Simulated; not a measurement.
Method: DFT PBE, scalar-relativistic, plane waves, PAW. Several structures of ZrGa₂SiTe₂ were relaxed, and the powder pattern of one of them was computed from 10° to 70° in 2θ (λ = 1.5406 Å; lines under 1 % are left out).

Cu Kα1 powder pattern (kinematic, no thermal factors).
2θ (°) (relative intensity): 15.44 (7), 23.25 (7), 25.63 (5), 26.80 (100), 30.06 (30), 31.17 (5), 34.88 (44), 39.25 (6), 40.78 (61), 45.19 (49), 45.91 (2), 47.47 (13), 47.53 (2), 48.03 (2), 51.42 (5), 53.32 (15), 54.77 (1), 55.23 (5), 55.91 (6), 56.09 (4), 58.32 (10), 61.36 (9), 62.48 (17), 67.61 (4), 67.67 (5)

**Question.** Which structure gives it?
A.

```
Zr Ga Si Te
1.0
     3.94584    0.00000    0.00000
     0.00000    4.09146    0.00000
     0.00000    0.00000    8.96537
Zr Ga Si Te
1 2 1 2
Direct
  0.50000 0.50000 0.84166
  0.50000 0.50000 0.17478
  0.50000 0.00000 0.59761
  0.50000 0.00000 0.32387
  0.00000 0.00000 0.96904
  0.00000 0.50000 0.59305
```

B.

```
Zr Ga Si Te
1.0
     4.00998    0.00000    0.00000
    -2.00499    3.47275    0.00000
     0.00000    0.00000   11.46866
Zr Ga Si Te
1 2 1 2
Cartesian
  0.0000 0.0000 0.0000
  2.0050 1.1576 6.8396
  0.0000 2.3152 4.6291
  0.0000 0.0000 5.7343
  2.0050 1.1576 9.6933
  0.0000 2.3152 1.7754
```

C.

```
Zr Ga Si Te
1.0
     7.73176   -2.04120    0.00000
     7.73176    2.04120    0.00000
    -0.13176    0.00000    5.90025
Zr Ga Si Te
1 2 1 2
Direct
  0.77312 0.77312 0.42237
  0.20254 0.20254 0.11571
  0.80309 0.80309 0.92963
  0.22525 0.22525 0.69429
  0.39926 0.39926 0.60493
  0.59674 0.59674 0.23306
```

**Answer.** B. Its strongest line, at 2θ = 26.80°, has d = λ/(2 sin θ) = 3.324 Å and is the (1 0 1) reflection of the conventional P-3m1 cell with a = 4.010 Å, c = 11.469 Å. The others have their strongest lines at 33.1° (A); 36.4° (C).

The cells needn't be stable.
